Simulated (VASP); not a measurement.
Set up this calculation in VASP 6.6.1, as the native input.

```yaml
Task: electric field gradients
Functional: PBEsol
Potentials_or_basis: VASP PAW PBE potentials, release 64 (As, O)
Cutoff: 520 eV
k_mesh: 3 × 3 × 3
Occupations: fermi-dirac, width 0.02 eV
Spin: no spin polarisation
Dipole_correction: no
Further_INCAR_settings: ALGO = Normal; EDIFF = 1e-08; NBANDS = 72
```

The structure of As2O3 lies in POSCAR:

```
As2O3
1.0
    0.0000000000      5.5367150000      5.5367150000
    5.5367150000      0.0000000000      5.5367150000
    5.5367150000      5.5367150000      0.0000000000
As O
8 12
Direct
    0.3955899078      0.3955899078      0.3955899078
    0.4367697234      0.8544100922      0.8544100922
    0.3955899078      0.3955899078      0.8132302766
    0.8544100922      0.4367697234      0.8544100922
    0.8132302766      0.3955899078      0.3955899078
    0.8544100922      0.8544100922      0.8544100922
    0.3955899078      0.8132302766      0.3955899078
    0.8544100922      0.8544100922      0.4367697234
    0.9277220306      0.5722779694      0.5722779694
    0.3222779694      0.6777220306      0.3222779694
    0.5722779694      0.9277220306      0.9277220306
    0.6777220306      0.3222779694      0.6777220306
    0.5722779694      0.9277220306      0.5722779694
    0.3222779694      0.3222779694      0.6777220306
    0.9277220306      0.5722779694      0.9277220306
    0.6777220306      0.6777220306      0.3222779694
    0.3222779694      0.6777220306      0.6777220306
    0.5722779694      0.5722779694      0.9277220306
    0.6777220306      0.3222779694      0.3222779694
    0.9277220306      0.9277220306      0.5722779694
```

The cell comes from a database or a generator and needn't be the stable form of this composition.

These files were run (other wordings do the same):

INCAR

```
SYSTEM = As2O3
PREC = Accurate
ENCUT = 520
EDIFF = 1E-8
ISMEAR = -1
SIGMA = 0.02
LREAL = .False.
LASPH = .True.
NELM = 60
ALGO = Normal
ISIF = 2
LWAVE = .False.
LCHARG = .False.
GGA = PS
LEFG = .True.
NBANDS = 72
```

KPOINTS

```
Automatic mesh
0
Gamma
  3 3 3
  0 0 0
```

Potentials or basis: VASP PAW PBE potentials, release 64 (As, O).

Launch:

```bash
$ cat potpaw_PBE.64/As/POTCAR potpaw_PBE.64/O/POTCAR > POTCAR
$ mpirun -np 1 vasp_std > vasp.out
```

It gave:

The pressure is -0.7 GPa, the largest force is 0.079 eV/Å and the band gap on the k mesh is 4.05 eV, indirect (least direct gap 4.13 eV).

Caveat: the PAW data sets were made with another functional, which shifts forces and pressure a little; an odd mesh through Γ misses points on the zone boundary, where band edges often lie.

Wall time 100 s on 1 thread of Intel(R) Xeon(R) 6975P-C (Granite Rapids), with other jobs on the host, peak memory 0.5 GiB.
